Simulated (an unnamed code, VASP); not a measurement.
**One calculation of Ga, two programs**

```xyz
3
Lattice="5.0119 0.0000 0.0000 -2.5060 4.3405 0.0000 0.0000 0.0000 3.0725" Properties=species:S:1:pos:R:3 pbc="T T T"
Ga    0.0000    0.0000    0.0000
Ga    0.0000    2.8936    1.5363
Ga    2.5060    1.4468    1.5363
```

Alike in both runs: task relaxation of cell and atoms; functional PBEsol; k mesh 6 × 6 × 6; occupations gaussian, width 0.1 eV; no spin polarisation.

|  | VASP | unnamed code |
| --- | --- | --- |
| version | VASP 6.6.1 | unnamed code |
| potentials or method | VASP PAW PBE potentials, release 64 (Ga_d) | scalar-relativistic, plane waves, PAW |
| plane-wave cutoff (eV) | 600 | 420 |
| valence electrons in the cell | 39 | 39 |

The unnamed code gave:

```
gap on the k mesh at the Fermi level, each at its own relaxed structure (eV) : none
relaxed volume (Å³/atom)                                                     : 18.00
relaxed cell length with the largest relative difference (Å)                 : 4.702
energy change over the relaxation (meV/atom)                                 : -128
```

Estimate VASP's values.

gap on the k mesh at the Fermi level, each at its own relaxed structure (eV): none; relaxed volume (Å³/atom): 17.95; relaxed cell length with the largest relative difference (Å): 4.697; energy change over the relaxation (meV/atom): -128.

A gap of «none» marks a metal or a gap that the smearing closes.

Caveats: the volume moved by over 15 % (VASP); the PAW data sets were made with another functional, which shifts forces and pressure a little (VASP).
